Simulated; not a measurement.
Method: DFT PBE, scalar-relativistic, plane waves, PAW. Cutoff 420 eV, Γ-centred meshes of about 0.25 Å⁻¹ or finer for metals and 0.3 Å⁻¹ for insulators (2π included), Gaussian smearing. No spin polarisation.

These are static total energies at zero pressure.

Two forms of BiS₇ were relaxed alike.

A.

```cif
data_structure
_symmetry_space_group_name_H-M 'P4/mmm'
_symmetry_Int_Tables_number 123
_cell_length_a 3.8315
_cell_length_b 3.8315
_cell_length_c 11.0403
_cell_angle_alpha 90.000
_cell_angle_beta 90.000
_cell_angle_gamma 90.000
_cell_volume 162.07
loop_
_atom_site_label
_atom_site_type_symbol
_atom_site_symmetry_multiplicity
_atom_site_Wyckoff_symbol
_atom_site_fract_x
_atom_site_fract_y
_atom_site_fract_z
_atom_site_occupancy
Bi1 Bi 1 a 0.00000 0.00000 0.00000 1
S1 S 2 h 0.50000 0.50000 0.28494 1
S2 S 1 c 0.50000 0.50000 0.00000 1
S3 S 2 g 0.00000 0.00000 0.27769 1
S4 S 1 b 0.00000 0.00000 0.50000 1
S5 S 1 d 0.50000 0.50000 0.50000 1
```

B.

```cif
data_structure
_symmetry_space_group_name_H-M 'P4/m'
_symmetry_Int_Tables_number 83
_cell_length_a 5.7020
_cell_length_b 5.7020
_cell_length_c 5.6617
_cell_angle_alpha 90.000
_cell_angle_beta 90.000
_cell_angle_gamma 90.000
_cell_volume 184.07
loop_
_atom_site_label
_atom_site_type_symbol
_atom_site_symmetry_multiplicity
_atom_site_Wyckoff_symbol
_atom_site_fract_x
_atom_site_fract_y
_atom_site_fract_z
_atom_site_occupancy
Bi1 Bi 1 b 0.00000 0.00000 0.50000 1
S1 S 4 j 0.54809 0.24559 0.00000 1
S2 S 2 f 0.00000 0.50000 0.50000 1
S3 S 1 a 0.00000 0.00000 0.00000 1
```

Problem. Which is lower in energy, and by how much?

Solution. B is lower, by 55 meV/atom. A has space group P4/mmm (No. 123), 20.3 Å³/atom and no gap on its mesh; B has space group P4/m (No. 83), 23.0 Å³/atom and no gap. Counting S atoms around Bi (those within 1.25 times the shortest such distance or 1.15 times the sum of covalent radii; a plus sign parts nearer from farther groups), A has Bi 4+2 and B has Bi 6. A and B both hold S–S units of three or more atoms. The lower one is the more open, so pressure narrows the difference. Even the lower one lies +0.38 eV/atom against the reference forms of the elements (uncorrected), so neither is stable at this level. In A, Bi has 4 S at 2.71 Å and 2 S at 3.07 Å; around S on a site of symmetry 4mm lie 1 S at 2.37 Å, 4 S at 2.71 Å and 1 S at 3.15 Å; around S on a site of symmetry 4/mmm lie 4 Bi at 2.71 Å and 2 S at 3.15 Å; 3 more sites not described. In B, around Bi lie 6 S at 2.83–2.85 Å; around S on a site of symmetry m lie 2 S at 2.09 Å, 3 S at 2.85–2.95 Å, 2 S at 3.17 Å and 1 S at 3.42 Å; around S on a site of symmetry 2/m lie 2 Bi at 2.85 Å and 4 S at 3.17 Å; 1 more site not described. Both come from trial cells of a structure search, whose lowest cell (P1, 34.3 Å³/atom) lies 0.33 eV/atom below the lower of the two.

These runs have no spin–orbit coupling, which can matter for Bi. In P4/mmm, P4/m an odd number of electrons in the primitive cell allows no gap without spin; a larger cell or a magnetic state could open one. Cells relaxed within their symmetry can be saddle points. Some types were kept out of the candidates beforehand, so the set may lack a known form.

Run times: 3 of the runs behind this (PBE cell relaxation; inputs of 8 atoms) took 2.1 to 7.7 min of wall time each, on 1 to 4 threads of Intel Xeon at 2.7 GHz. Launch command of the longest: `dft run input.yaml --threads 4 --pin off --max-ram 10240MiB --backend cpu --events-out ev --progress --plain --runs-dir out`. The hosts were shared, so the times are rough. The program was a development build.
